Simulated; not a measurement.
Computed with DFT PBE, scalar-relativistic, plane waves, PAW. All cells share a 420 eV cutoff and Γ-centred k meshes spaced at most about 0.3 Å⁻¹ (2π included). No spin polarisation in the final relaxations.

All energies are static (0 K, no zero-point motion). All come from trial cells, and lower structures may exist.

Problem. Which of these relaxed structures of Al2InN3 is the lowest in energy?
A.

```xyz
6
Lattice="3.0274 0.0000 0.0000 -1.5137 2.6218 0.0000 0.0000 0.0000 7.5183" Properties=species:S:1:pos:R:3 pbc="T T T"
Al    0.0000    1.7479    1.1691
Al    1.5137    0.8739    6.3491
In    0.0000    0.0000    3.7591
N     0.0000    1.7479    5.2390
N     1.5137    0.8739    2.2792
N     0.0000    0.0000    0.0000
```

B.

```xyz
6
Lattice="-1.5378 1.5378 6.4764 1.5378 -1.5378 6.4764 1.5378 1.5378 -6.4764" Properties=species:S:1:pos:R:3 pbc="T T T"
Al    0.0000    0.0000    8.7178
Al    0.0000    0.0000    4.2349
In    0.0000    0.0000    0.0000
N     0.0000    0.0000    2.2775
N     0.0000    0.0000   10.6752
N     0.0000    0.0000    6.4764
```

C.

```xyz
6
Lattice="-1.6282 1.6282 6.9379 1.6282 -1.6282 6.9379 1.6282 1.6282 -6.9379" Properties=species:S:1:pos:R:3 pbc="T T T"
Al    0.0000    0.0000    9.3639
Al    0.0000    0.0000    4.5119
In    0.0000    0.0000    0.0000
N     1.6282    0.0000    5.5305
N     1.6282    0.0000    1.4074
N     0.0000    1.6282    3.4689
```

Solution. C. It has Al and In ordered on zinc blende sites, space group I-4m2 (No. 119); the next, A, with Al and In ordered on rock salt sites, space group P-3m1 (No. 164), lies 253 meV/atom higher. Counting N atoms around Al and In (those within 1.25 times the shortest such distance or 1.15 times the sum of covalent radii), the lowest has Al 4, In 4 and the next has Al 6, In 6.

With atoms moved at random, P-3m1 came back. Other cells relaxed within their symmetry can be saddle points. Some candidate types were left out of the draw beforehand, so a known form may be missing.

Cost: 3 of the runs behind this (PBE cell relaxation; inputs of 6 atoms) took 20 to 89 s of wall time each, on one thread of Arm Neoverse V2. Launch command: `dft run input.yaml --threads 1 --pin off --max-ram 2560MiB --backend cpu --events-out ev --progress --plain --runs-dir out`. The hosts were shared, so the times are rough. The program was a development build.
